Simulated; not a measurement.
# A defect in a wire: Al wire along [110], 5 atoms a period, Ag in place of one Al, part 3 of 5

Wanted: the relaxed defect and the transmission past it, beside the channels of the perfect wire.

DFT PBE, plane waves, PAW; relaxation of a wire's period (the session's first sound run).

So far, conductance of the lead as this run defines it (G₀): step 3 (the perfect wire) 6.54.

## 4. Relaxing the junction

This step: DFT PBE, plane waves, PAW; relaxation of a junction in a wire, ends held.

System of this step: Al wire along [110], 5 atoms a period, Ag in place of one Al. The cell holds 45 atoms: 44 Al and 1 Ag. Cell: a = 10.840 Å, b = 11.085 Å, c = 23.129 Å, α = 90.0°, β = 90.0°, γ = 90.0°. Regions: held atoms, 30 atoms (30 Al); free atoms, 15 atoms (14 Al and 1 Ag). Vacuum lies along a and b. The structure's axis is c.

15 atoms at the defect are free to relax, while 30 stay where the perfect wire has them, so that the ends still repeat as a lead. The cutoff is set under the files' recommended one to save time.

The input, input.yaml:

```yaml
crystal:
  lattice:
    - [10.84, 0.0, 0.0]
    - [0.0, 11.085, 0.0]
    - [0.0, 0.0, 23.1290728532]
  atoms:
    - { symbol: Al, position: [0.511281645, 0.425366948, 0.0] }
    - { symbol: Al, position: [0.301017347, 0.511561282, 0.055555556] }
    - { symbol: Al, position: [0.72529034, 0.352338964, 0.055555556] }
    - { symbol: Al, position: [0.683834267, 0.59695371, 0.055555556] }
    - { symbol: Al, position: [0.464923265, 0.67822164, 0.0] }
    - { symbol: Al, position: [0.511281645, 0.425366948, 0.111111111] }
    - { symbol: Al, position: [0.301017347, 0.511561282, 0.166666667] }
    - { symbol: Al, position: [0.72529034, 0.352338964, 0.166666667] }
    - { symbol: Al, position: [0.683834267, 0.59695371, 0.166666667] }
    - { symbol: Al, position: [0.464923265, 0.67822164, 0.111111111] }
    - { symbol: Al, position: [0.511281645, 0.425366948, 0.222222222] }
    - { symbol: Al, position: [0.301017347, 0.511561282, 0.277777778] }
    - { symbol: Al, position: [0.72529034, 0.352338964, 0.277777778] }
    - { symbol: Al, position: [0.683834267, 0.59695371, 0.277777778] }
    - { symbol: Al, position: [0.464923265, 0.67822164, 0.222222222] }
    - { symbol: Al, position: [0.511281645, 0.425366948, 0.333333333] }
    - { symbol: Al, position: [0.301017347, 0.511561282, 0.388888889] }
    - { symbol: Al, position: [0.72529034, 0.352338964, 0.388888889] }
    - { symbol: Al, position: [0.683834267, 0.59695371, 0.388888889] }
    - { symbol: Al, position: [0.464923265, 0.67822164, 0.333333333] }
    - { symbol: Al, position: [0.511281645, 0.425366948, 0.444444444] }
    - { symbol: Al, position: [0.301017347, 0.511561282, 0.5] }
    - { symbol: Al, position: [0.72529034, 0.352338964, 0.5] }
    - { symbol: Ag, position: [0.683834267, 0.59695371, 0.5], spin: 0.3 }
    - { symbol: Al, position: [0.464923265, 0.67822164, 0.444444444] }
    - { symbol: Al, position: [0.511281645, 0.425366948, 0.555555556] }
    - { symbol: Al, position: [0.301017347, 0.511561282, 0.611111111] }
    - { symbol: Al, position: [0.72529034, 0.352338964, 0.611111111] }
    - { symbol: Al, position: [0.683834267, 0.59695371, 0.611111111] }
    - { symbol: Al, position: [0.464923265, 0.67822164, 0.555555556] }
    - { symbol: Al, position: [0.511281645, 0.425366948, 0.666666667] }
    - { symbol: Al, position: [0.301017347, 0.511561282, 0.722222222] }
    - { symbol: Al, position: [0.72529034, 0.352338964, 0.722222222] }
    - { symbol: Al, position: [0.683834267, 0.59695371, 0.722222222] }
    - { symbol: Al, position: [0.464923265, 0.67822164, 0.666666667] }
    - { symbol: Al, position: [0.511281645, 0.425366948, 0.777777778] }
    - { symbol: Al, position: [0.301017347, 0.511561282, 0.833333333] }
    - { symbol: Al, position: [0.72529034, 0.352338964, 0.833333333] }
    - { symbol: Al, position: [0.683834267, 0.59695371, 0.833333333] }
    - { symbol: Al, position: [0.464923265, 0.67822164, 0.777777778] }
    - { symbol: Al, position: [0.511281645, 0.425366948, 0.888888889] }
    - { symbol: Al, position: [0.301017347, 0.511561282, 0.944444444] }
    - { symbol: Al, position: [0.72529034, 0.352338964, 0.944444444] }
    - { symbol: Al, position: [0.683834267, 0.59695371, 0.944444444] }
    - { symbol: Al, position: [0.464923265, 0.67822164, 0.888888889] }
magnetization:
  spin_polarized: true
kpoints:
  mp_grid: { grid: [1, 1, 2] }
scf:
  occupations: { method: fermi_dirac, width: 0.1 }
hamiltonian:
  xc: pbe
relax:
  constraints:
    - { sites: [0, 1, 2, 3, 4, 5, 6, 7, 8, 9, 10, 11, 12, 13, 14, 30, 31, 32, 33, 34, 35, 36, 37, 38, 39, 40, 41, 42, 43, 44] }
  f_tol: 0.06
  max_steps: 35
basis:
  ecutwfc: "350 eV"
```

The run is started by

```
$ dft run input.yaml --threads 4 --pin off --max-ram 16384MiB --backend cpu --events-out ev --progress --plain --runs-dir out
```

Numbers of over 12 decimals in the logs are rounded to 6 here.

Output:

```text
[...]
Warning: crystal.symmetry: narrowed to the stabiliser of the relax constraints — unitary ops 2 → 1; lowered at sites 15, 19, 30, 34 (the operations that carried what is held of a site onto what its image site leaves free; the constrained walk keeps no symmetry that its constraints do not admit)
[...]
Crystal: 45 atoms, lattice volume = 2779.222 Å³
Basis set: ecut = 350 eV, 41303 PW (Γ), exchange–correlation on 144×144×288 points (8 copies of the dense FFT grid, shifted against one another)
Bands: 121, of which v1, the nominal top of the filled ones, is band 76 counted from 1 (75 counted from 0)
Symmetry: 1 space group operations
k-points: 2
[...]
Starting moments: Σ|m| = 0.3 μB on 1 of 45 sites
[...]
SCF iter   1: F=—  HF=-31224.739214 eV  |F-HF|=—  |Δ(HF+E_count)|=         —  Δρ=1.18e-2 (↑1.18e-2 ↓1.05e-2)  dr2=6.18e1  dr2_m=5.39e-2  M=0.034 μB ∫|m|=0.065 μB  β_m=0.30  ethr=3.10e-3  ⟨swp⟩=9.0  Hψ=3031  notcnv=0  defer=2
[...]
spin=Collinear: LDOS preconditioning applied to the charge; magnetization (m = ρ↑ − ρ↓) channel mixes plain (no charge-response kernel on spin).
SCF iter   2: F=—  HF=-31216.355145 eV  |F-HF|=—  |Δ(HF+E_count)|=    8.38e0  Δρ=7.41e-3 (↑7.41e-3 ↓6.50e-3)  dr2=2.09e1  dr2_m=3.36e-2  M=0.021 μB ∫|m|=0.085 μB  β_m=0.30  ethr=3.10e-3  ⟨swp⟩=3.0  Hψ=1145  notcnv=0  defer=10
[...]
SCF iter   7: F=—  HF=-31212.041718 eV  |F-HF|=—  |Δ(HF+E_count)|=   1.97e-3  Δρ=2.55e-4 (↑2.31e-4 ↓2.55e-4)  dr2=6.84e-4  dr2_m=1.43e-3  M=0.004 μB ∫|m|=0.010 μB  β_m=0.30  ethr=3.04e-6  ⟨swp⟩=2.0  Hψ=770  notcnv=0  defer=12
[...]
spin-set hold released at iteration 7 (site moments contracting): the magnetisation degrees of freedom join the quasi-Newton model from the next iteration; the mixer history was flushed
SCF iter   8: F=—  HF=-31212.041911 eV  |F-HF|=—  |Δ(HF+E_count)|=   1.93e-4  Δρ=1.79e-4 (↑1.74e-4 ↓1.79e-4)  dr2=3.63e-4  dr2_m=7.59e-4  M=0.003 μB ∫|m|=0.008 μB  β_m=0.65  ethr=4.53e-7  ⟨swp⟩=2.0  Hψ=549  notcnv=0  defer=12
[...]
SCF iter  10: F=-31212.042219 eV  HF=-31212.042218 eV  |F-HF|=1.21e-6  |Δ(HF+E_count)|=   3.02e-6  Δρ=6.15e-6 (↑4.98e-6 ↓6.15e-6)  dr2=5.37e-6  dr2_m=1.28e-7  M=0.000 μB ∫|m|=0.001 μB  ethr=2.64e-8  ⟨swp⟩=4.0  Hψ=1183  notcnv=0
WARN: the starting moments were not kept: the SCF closed with an absolute magnetisation of 1.1e-3 μB, where they sum to 0.3 μB in size (1 site). That is at most 0.1 of that sum. Measured as dr2_m measures the in/out step, that magnetisation stands 8.9e-9 eV from none, at or under the dr2_threshold of 9.0e-5 eV: it is no larger than a step whose dr2_m would equal this threshold. The system may hold no moment; this SCF [...]
SCF 1 converged in 10 iterations: F = -31212.042219 eV  dr2 = 5.37e-6
[...]
relax step   1: F+E_penalty+E_count = -31212.04221929 eV  Δ(F+E_penalty+E_count) = +0.000e0 eV  max|allowed force component| = 3.421e-1 eV/Å  Δτ_max = 0.0000 Å  (10 SCF iters, dr2 threshold 9.00e-5 eV, accepted)
[...]
Starting moments: Σ|m| = 0.3 μB on 1 of 45 sites; this step starts from the density that it was given
[...]
SCF iter   7: F=-31212.107713 eV  HF=-31212.107713 eV  |F-HF|=2.31e-8  |Δ(HF+E_count)|=   7.75e-7  Δρ=7.21e-7 (↑7.21e-7 ↓7.06e-7)  dr2=5.80e-8  dr2_m=3.56e-9  M=-0.000 μB ∫|m|=0.000 μB  ethr=8.45e-10  ⟨swp⟩=1.0  Hψ=1261  notcnv=0
the starting moments were not kept: the SCF closed with an absolute magnetisation of 3.2e-4 μB, where they sum to 0.3 μB in size (1 site). That is at most 0.1 of that sum. Measured as dr2_m measures the in/out step, that magnetisation stands 7.5e-10 eV from none, at or under the dr2_threshold of 7.3e-6 eV: it is no larger than a step whose dr2_m would equal this threshold.
SCF 2 converged in 7 iterations: F = -31212.107713 eV  dr2 = 5.80e-8
relax step   2: F+E_penalty+E_count = -31212.10771346 eV  Δ(F+E_penalty+E_count) = -6.549e-2 eV  max|allowed force component| = 1.475e-1 eV/Å  Δτ_max = 0.1634 Å  (7 SCF iters, dr2 threshold 7.31e-6 eV, accepted)
SCF iter   1: F=—  HF=-31212.157811 eV  |F-HF|=—  |Δ(HF+E_count)|=         —  Δρ=1.26e-3 (↑1.26e-3 ↓7.14e-4)  dr2=1.65e-1  dr2_m=6.95e-3  M=-0.002 μB ∫|m|=0.017 μB  β_m=0.30  ethr=1.30e-3  ⟨swp⟩=5.5  Hψ=1278  notcnv=0  defer=6
[...]
SCF iter   9: F=-31212.132116 eV  HF=-31212.132116 eV  |F-HF|=1.31e-10  |Δ(HF+E_count)|=   6.45e-9  Δρ=1.25e-7 (↑1.25e-7 ↓1.25e-7)  dr2=2.64e-9  dr2_m=1.21e-10  M=-0.000 μB ∫|m|=0.000 μB  ethr=2.33e-11  ⟨swp⟩=1.2  Hψ=1334  notcnv=0
[...]
SCF 3 converged in 9 iterations: F = -31212.132116 eV  dr2 = 2.64e-9
relax step   3: F+E_penalty+E_count = -31212.13211563 eV  Δ(F+E_penalty+E_count) = -2.440e-2 eV  max|allowed force component| = 5.994e-2 eV/Å  Δτ_max = 0.1744 Å  (9 SCF iters, accepted)
[...]
relax step   4: F+E_penalty+E_count = -31212.13999084 eV  Δ(F+E_penalty+E_count) = -7.875e-3 eV  max|allowed force component| = 3.922e-2 eV/Å  Δτ_max = 0.0804 Å  (8 SCF iters, accepted)
SCF iter   1: F=—  HF=-31212.162880 eV  |F-HF|=—  |Δ(HF+E_count)|=         —  Δρ=9.30e-4 (↑9.30e-4 ↓5.83e-4)  dr2=1.23e-1  dr2_m=3.10e-3  M=-0.001 μB ∫|m|=0.010 μB  β_m=0.30  ethr=7.93e-4  ⟨swp⟩=4.0  Hψ=1260  notcnv=0  defer=6
[...]
SCF iter   9: F=-31212.145049 eV  HF=-31212.145049 eV  |F-HF|=1.84e-8  |Δ(HF+E_count)|=   1.32e-8  Δρ=1.56e-7 (↑1.35e-7 ↓1.56e-7)  dr2=2.22e-8  dr2_m=6.18e-11  M=-0.000 μB ∫|m|=0.000 μB  ethr=6.62e-11  ⟨swp⟩=3.2  Hψ=1059  notcnv=0
[...]
SCF 5 converged in 9 iterations: F = -31212.145049 eV  dr2 = 2.22e-8
relax step   5: F+E_penalty+E_count = -31212.14504884 eV  Δ(F+E_penalty+E_count) = -5.058e-3 eV  max|allowed force component| = 3.077e-2 eV/Å  Δτ_max = 0.1509 Å  (9 SCF iters, accepted)
SCF converged after 9 iterations
Magnetization: -0.0000 μB (75.5000 up, 75.5000 down)
Absolute magnetization: 0.0001 μB (∫|ρ↑−ρ↓|, with the PAW one-centre terms)
[...]
Per-site moments (μB) at R_I (Å): [(-3.0711542728911256e-7, 1.060083), (-2.4853914017190134e-7, 1.060083), (-1.6416542712162538e-7, 1.060083), (-2.7293416682489767e-7, 1.060083), (-1.1140256501404601e-7, 1.060083), (2.5416356066400347e-8, 1.060083), (-4.6618150123879636e-8, 1.060083), (3.988249682307641e-7, 1.060083), (2.9875716086546373e-7, 1.060083), (-2.2642900814330977e-7, 1.060083), (-3.7139337459398805e-8, 1.06 [...]
Free energy (F): -31212.145049 eV
[...]
Internal energy: -31211.459971 eV  (E = F + TS)
E sigma→0 (E₀):  -31211.802510 eV
Entropy (-TS):   -0.685078 eV (-15.224 meV/atom)
Fermi energy:    -0.797919 eV
[...]
--- Forces (eV/Å), atoms counted from 1 ---
  atom   1  Al    -0.04854001    -0.00482114    -0.00222761
  atom   2  Al    -0.01124317    -0.02499014     0.00230003
  atom   3  Al    -0.00846063    -0.00955785     0.04138698
  atom   4  Al    -0.02927357     0.01760545     0.05225107
  atom   5  Al    -0.00134044     0.01694190     0.00113248
  atom   6  Al    -0.02051669    -0.04023271    -0.03205174
  atom   7  Al    -0.00611370    -0.04241428     0.04334327
  atom   8  Al     0.04989532    -0.05013705    -0.03677845
  atom   9  Al     0.02491104     0.06347036    -0.05446148
  atom  10  Al     0.06697809     0.04565773     0.01369131
  atom  11  Al    -0.01042531    -0.04088003     0.06841530
  atom  12  Al    -0.04832670     0.01892408    -0.11785692
  atom  13  Al    -0.02167612     0.01045112     0.02201850
  atom  14  Al     0.06922079     0.02374745     0.11581196
  atom  15  Al    -0.00721944     0.02528384    -0.02641882
  atom  16  Al    -0.00963665    -0.01382930    -0.00112583
  atom  17  Al    -0.00834166    -0.00558048     0.00434263
  atom  18  Al     0.00256120    -0.00345223     0.00854004
  atom  19  Al    -0.00437490     0.01604749    -0.01404806
  atom  20  Al    -0.00171680     0.00115042     0.00669388
  atom  21  Al     0.00072525    -0.00908416    -0.00801873
  atom  22  Al     0.00068144    -0.00445573     0.00211446
  atom  23  Al     0.00104504    -0.01580809    -0.00060533
  atom  24  Ag     0.03076652    -0.01106595    -0.00147627
  atom  25  Al    -0.00318668     0.01739516     0.00159739
  atom  26  Al     0.00516614    -0.00833756     0.00789628
  atom  27  Al    -0.00567551     0.00052072    -0.00369755
  atom  28  Al     0.00749065    -0.00052083    -0.01283675
  atom  29  Al    -0.00321477     0.01805824     0.01290331
  atom  30  Al    -0.00290246     0.01631185    -0.00145188
  atom  31  Al    -0.14266293     0.05288325    -0.00520166
  atom  32  Al     0.00860843     0.00441565     0.10573835
  atom  33  Al     0.02796046    -0.01363133    -0.00979749
  atom  34  Al     0.07348596     0.03225945    -0.12893925
  atom  35  Al    -0.00333102    -0.02130604     0.06114025
  atom  36  Al    -0.01972390    -0.03823818    -0.05877784
  atom  37  Al    -0.00821677    -0.04568213    -0.04505691
  atom  38  Al     0.05013962    -0.04954536     0.04013763
  atom  39  Al     0.02153724     0.06201659     0.05081023
  atom  40  Al    -0.00764838     0.02220626    -0.01975311
  atom  41  Al    -0.01928920    -0.04268220     0.03554441
  atom  42  Al    -0.01423458    -0.02480350    -0.00222963
  atom  43  Al    -0.01195561    -0.00701695    -0.04185270
  atom  44  Al    -0.02774604     0.01596678    -0.05340074
  atom  45  Al     0.06592661     0.04674810    -0.01974576
  max |Σ_I F_I| component: 1.06e-4 eV/Å
--- Relaxed structure (5 steps of the walk, 5 accepted, 0 SCFs on fresh bases) ---
  F+E_penalty+E_count = -31212.14504884 eV   max|allowed force component| = 3.077e-2 eV/Å
  atoms:
    - { symbol: Al, position: [0.511281645, 0.425367, 0.0] }
    - { symbol: Al, position: [0.301017347, 0.511561, 0.055556] }
    - { symbol: Al, position: [0.72529034, 0.352339, 0.055556] }
    - { symbol: Al, position: [0.683834267, 0.596954, 0.055556] }
    - { symbol: Al, position: [0.464923265, 0.67822164, 0.0] }
    - { symbol: Al, position: [0.511281645, 0.425367, 0.111111] }
    - { symbol: Al, position: [0.301017347, 0.511561, 0.166667] }
    - { symbol: Al, position: [0.72529034, 0.352339, 0.166667] }
    - { symbol: Al, position: [0.683834267, 0.596954, 0.166667] }
    - { symbol: Al, position: [0.464923265, 0.67822164, 0.111111] }
    - { symbol: Al, position: [0.511281645, 0.425367, 0.222222] }
    - { symbol: Al, position: [0.301017347, 0.511561, 0.277777778] }
    - { symbol: Al, position: [0.72529034, 0.352339, 0.277777778] }
    - { symbol: Al, position: [0.683834267, 0.596954, 0.277777778] }
    - { symbol: Al, position: [0.464923265, 0.67822164, 0.222222] }
    - { symbol: Al, position: [0.508044, 0.427442, 0.333440] }
    - { symbol: Al, position: [0.289994, 0.515712, 0.388456] }
    - { symbol: Al, position: [0.713434, 0.343270, 0.389005] }
    - { symbol: Al, position: [0.672097, 0.589218, 0.389289] }
    - { symbol: Al, position: [0.464279, 0.679019, 0.332843] }
    - { symbol: Al, position: [0.486002, 0.407508, 0.444088] }
    - { symbol: Al, position: [0.281404, 0.504692, 0.500071] }
    - { symbol: Al, position: [0.702518, 0.337623, 0.499879] }
    - { symbol: Ag, position: [0.643901, 0.585390, 0.499914] }
    - { symbol: Al, position: [0.448444, 0.675842, 0.443504] }
    - { symbol: Al, position: [0.487237, 0.407354, 0.555952] }
    - { symbol: Al, position: [0.291875, 0.513412, 0.611643] }
    - { symbol: Al, position: [0.716076, 0.343130, 0.610782] }
    - { symbol: Al, position: [0.673041, 0.588619, 0.610540] }
    - { symbol: Al, position: [0.448422, 0.675555, 0.556218] }
    - { symbol: Al, position: [0.511281645, 0.425367, 0.666667] }
    - { symbol: Al, position: [0.301017347, 0.511561, 0.722222222] }
    - { symbol: Al, position: [0.72529034, 0.352339, 0.722222222] }
    - { symbol: Al, position: [0.683834267, 0.596954, 0.722222222] }
    - { symbol: Al, position: [0.464923265, 0.67822164, 0.666667] }
    - { symbol: Al, position: [0.511281645, 0.425367, 0.777778] }
    - { symbol: Al, position: [0.301017347, 0.511561, 0.833333] }
    - { symbol: Al, position: [0.72529034, 0.352339, 0.833333] }
    - { symbol: Al, position: [0.683834267, 0.596954, 0.833333] }
    - { symbol: Al, position: [0.464923265, 0.67822164, 0.777778] }
    - { symbol: Al, position: [0.511281645, 0.425367, 0.888889] }
    - { symbol: Al, position: [0.301017347, 0.511561, 0.944444444] }
    - { symbol: Al, position: [0.72529034, 0.352339, 0.944444444] }
    - { symbol: Al, position: [0.683834267, 0.596954, 0.944444444] }
    - { symbol: Al, position: [0.464923265, 0.67822164, 0.888889] }
```

Run time: 2.1 min. Hardware: 4 threads of Arm Neoverse V1, shared host; peak memory 4.8 GiB.

The steps of the relaxation:

| step | energy less that of the first step (eV) | largest force component (eV/Å) |
| --- | --- | --- |
| 1 | 0.0000 | 0.3421 |
| 2 | -0.0655 | 0.1475 |
| 3 | -0.0899 | 0.0599 |
| 4 | -0.0978 | 0.0392 |
| 5 | -0.1028 | 0.0308 |

The atoms that moved most (Å):

| atom | dx | dy | dz | length |
| --- | --- | --- | --- | --- |
| Ag24 | -0.433 | -0.128 | -0.002 | 0.451 |
| Al21 | -0.274 | -0.198 | -0.008 | 0.338 |
| Al26 | -0.261 | -0.200 | 0.009 | 0.328 |
| Al23 | -0.247 | -0.163 | -0.003 | 0.296 |
| Al22 | -0.213 | -0.076 | 0.002 | 0.226 |
| Al30 | -0.179 | -0.030 | 0.015 | 0.182 |
| Al25 | -0.179 | -0.026 | -0.022 | 0.182 |
| Al18 | -0.129 | -0.101 | 0.003 | 0.163 |

Numbers from this step:

```
energy at zero smearing : -31211.8025 eV
```

The largest force component on a free atom ends at 0.031 eV/Å, under the limit of 0.06. Ag ends nearest to Al at 2.58 Å, Al at 2.58 Å, Al at 2.68 Å, Al at 2.68 Å, Al at 2.82 Å, Al at 2.91 Å and Al at 2.91 Å.

[end of part 3 of 5]

[Logs are printed without paths, hosts, clocks, repeated set-up lines and the standing remarks that a program may print on its own settings, such as how far it seeks lower states.]

[Hosts, paths, dates, database ids (printed as entryN), source tags and the programs' standing remarks are cut or masked in the printed files.]
